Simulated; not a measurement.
Computed with an electronic-structure code, DFT PBE, scalar-relativistic, plane waves, PAW. Settings: cutoff 420 eV, Γ-centred meshes spaced at most about 0.3 Å⁻¹, and about 0.25 Å⁻¹ or finer for metals (2π included), Gaussian smearing. Spin is collinear in cells that carry moments; the others ran without spin or lost their moments.

Temperature and zero-point effects are left out.

Question: Order these relaxed structures of Cu3O2 by energy, lowest first, with the energy over the lowest of them.
A.
(parallel moments up to 0.2 μB)
Space group P-6m2 (No. 187). a = 5.903 Å, b = 5.903 Å, c = 2.734 Å, α = 90.00°, β = 90.00°, γ = 120.00°
```json
{"atom": "Cu", "site": "3k", "symmetry": "mm2", "x": "0.1558", "y": "0.8442", "z": "0.5000"}
{"atom": "O", "site": "1a", "symmetry": "-6m2", "x": "0.0000", "y": "0.0000", "z": "0.0000"}
{"atom": "O", "site": "1d", "symmetry": "-6m2", "x": "0.3333", "y": "0.6667", "z": "0.5000"}
```

B.
(no moments)
Space group P6/mmm (No. 191). a = 5.437 Å, b = 5.437 Å, c = 2.764 Å, α = 90.00°, β = 90.00°, γ = 120.00°
```
atom  site  symmetry       x       y       z
  Cu    3g       mmm  0.5000  0.0000  0.5000
   O    2c      -6m2  0.3333  0.6667  0.0000
```

C.
(no moments)
Space group I4/mmm (No. 139). a = 4.067 Å, b = 4.067 Å, c = 7.339 Å, α = 90.00°, β = 90.00°, γ = 90.00°
| atom | site | symmetry | x | y | z |
| --- | --- | --- | --- | --- | --- |
| Cu | 4d | -4m2 | 0.5000 | 0.0000 | 0.2500 |
| Cu | 2a | 4/mmm | 0.0000 | 0.0000 | 0.0000 |
| O | 4c | mmm. | 0.5000 | 0.0000 | 0.0000 |

Answer: C (0 meV/atom), B (111 meV/atom), A (153 meV/atom). Counting O atoms around Cu (those within 1.25 times the shortest such distance or 1.15 times the sum of covalent radii; a plus sign parts nearer from farther groups; a slash parts the counts of unlike sites): C has Cu 2/4; B has Cu 4; A has Cu 1+2. Origin: A and B, invented; C, reached from a Materials Project cell. The lowest form computed isn't among them: it has space group R-3m (No. 166), 13.4 Å³/atom and lies 85 meV/atom below the best shown.

In I4/mmm, P6/mmm an odd number of electrons in the primitive cell allows no gap without spin; a larger cell or a magnetic state could open one. A magnetic state wasn't ruled out in cells without spin, among them I4/mmm. No Hubbard U is applied to the 3d shell of Cu. The magnetic state reached may not be the lowest. Cells relaxed within their symmetry can be saddle points. Some structure types and database cells were kept out of the candidates from the start, so a known form may be missing.
